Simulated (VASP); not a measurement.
Here is a VASP 6.6.1 calculation.

Contents of INCAR:

```
SYSTEM = Fe
PREC = Accurate
ENCUT = 600
EDIFF = 1E-7
ISMEAR = -1
SIGMA = 0.1
LREAL = .FALSE.
LASPH = .TRUE.
NELM = 100
ALGO = Normal
ISIF = 3
LWAVE = .FALSE.
LCHARG = .FALSE.
GGA = B5
ALDAX = 1.0
AGGAX = 1.0
AGGAC = 1.0
ALDAC = 0.0
IBRION = 2
NSW = 80
EDIFFG = -0.01
```

The input KPOINTS:

```
Automatic mesh
0
G
  11 11 11
  0 0 0
```

Contents of POSCAR:

```
Fe
1.0
    0.0000000000      2.5145090540      2.5145090540
    2.5145090540      0.0000000000      2.5145090540
    2.5145090540      2.5145090540      0.0000000000
Fe
2
Direct
    0.1250000000      0.1250000000      0.1250000000
    0.8750000000      0.8750000000      0.8750000000
```

Potentials or basis: VASP PAW PBE potentials, release 64 (Fe).

Launch:

```console
$ cat potpaw_PBE.64/Fe/POTCAR > POTCAR
$ mpirun -np 1 vasp_std > vasp.out
```

Q: What does it give for the relaxed volume?

A: 15.00 Å³/atom.

Q: What does it give for the band gap on the k mesh?

A: None (metal or under the smearing width).

Q: Predict the relaxed cell.

A: a = 3.488 Å, b = 3.488 Å, c = 3.488 Å, α = 60.00°, β = 60.00°, γ = 60.00°.

The path:
```
step  energy change (eV)  largest force (eV/Å)  pressure (GPa)  volume (Å³)
   1              0.0000                0.0000           -6.92        31.80
   2             -0.0174                0.0000            6.32        28.74
   3             -0.0411                0.0000           -0.05        30.00
```

Caveat: the PAW data sets were made with another functional, which shifts forces and pressure a little; the run has no spin polarisation. Spin polarisation is off, so any magnetic state and its effect on volume and gap are missing.

Timing: the BLYP cell relaxation behind this (2 atoms in its input) took 80 s on one MPI rank of Intel Xeon Platinum 8375C (Ice Lake). The host was shared with other jobs.
